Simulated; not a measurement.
Method: DFT PBE, scalar-relativistic, plane waves, PAW. Settings: cutoff 420 eV, Γ-centred meshes spaced at most about 0.3 Å⁻¹, and about 0.25 Å⁻¹ or finer for metals (2π included), Gaussian smearing. No spin polarisation in the final relaxations.

Temperature and zero-point effects are left out.

Two forms of SiCl were relaxed alike.

A.

```
Si Cl
1.0
     0.00000    2.86115    2.86115
     2.86115    0.00000    2.86115
     2.86115    2.86115    0.00000
Si Cl
1 1
Direct
  0.50000 0.50000 0.50000
  0.00000 0.00000 0.00000
```

B.

```
Si Cl
1.0
     3.38887    0.00000    0.00000
     0.00000    3.38887    0.00000
     0.00000    0.00000    3.38887
Si Cl
1 1
Direct
  0.00000 0.00000 0.00000
  0.50000 0.50000 0.50000
```

Task: Which is lower in energy, and by how much?

Result: B is lower, by 67 meV/atom. A has the rock salt type, space group Fm-3m (No. 225), 23.4 Å³/atom and no gap on its mesh; B has the caesium chloride type, space group Pm-3m (No. 221), 19.5 Å³/atom and no gap. Counting Cl atoms around Si (those within 1.25 times the shortest such distance or 1.15 times the sum of covalent radii; the shortest distance is added where it is long for a bond), A has Si 6 from 2.9 Å and B has Si 8 from 2.9 Å. The denser one is the lower, and pressure would at first widen the difference. Even the lower one lies +0.53 eV/atom against the reference forms of the elements (uncorrected), so neither is stable at this level. In A, Si has 6 Cl at 2.86 Å; Cl has 6 Si at 2.86 Å. In B, Si has 8 Cl at 2.93 Å and 6 Si at 3.39 Å; around Cl lie 8 Si at 2.93 Å and 6 Cl at 3.39 Å. Both come from invented guesses. A third cell relaxed alike, in P6_3/mmc, lies 221 meV/atom below the lower of the two.

In Fm-3m, Pm-3m an odd number of electrons in the primitive cell allows no gap without spin; a larger cell or a magnetic state could open one. A magnetic state wasn't ruled out in cells without spin, among them Fm-3m, Pm-3m. Cells relaxed within their symmetry can be saddle points.

The preference for the caesium chloride form over rock salt is a ranking between two poor hosts for silicon. Their Si–Cl contacts, 2.86 and 2.93 Å, are far longer than a normal covalent Si–Cl bond, so both frameworks trade a few strong, directional bonds for many weak ones. Monovalent silicon also keeps valence electrons that would normally form Si–Si bonds, but the Si–Si separation of 3.39 Å in B is too long for that. B's advantage probably comes from its larger number of Si–Cl contacts, which outweighs their slight lengthening, perhaps helped by weak Si–Si overlap.

The positive formation energy contrasts with the strongly exothermic chlorination of silicon known from experiment. The likely cause is the imposed high-symmetry structures, which exclude both short Si–Cl bonds and a silicon backbone; it says little about Si–Cl bonding itself. The much lower P6_3/mmc cell confirms that neither form is the ground state at this composition. Even a SiCl structure below the elements would still have to withstand disproportionation into silicon and silicon tetrachloride.

Run times: 3 of the runs behind this (PBE cell relaxation; inputs of 2 to 4 atoms) needed 11 to 19 s of wall time each, on one thread of Arm Neoverse V2. Launch command: `dft run input.yaml --threads 1 --pin off --max-ram 2560MiB --backend cpu --events-out ev --progress --plain --runs-dir out`. The machines were shared, and the program was a development build.
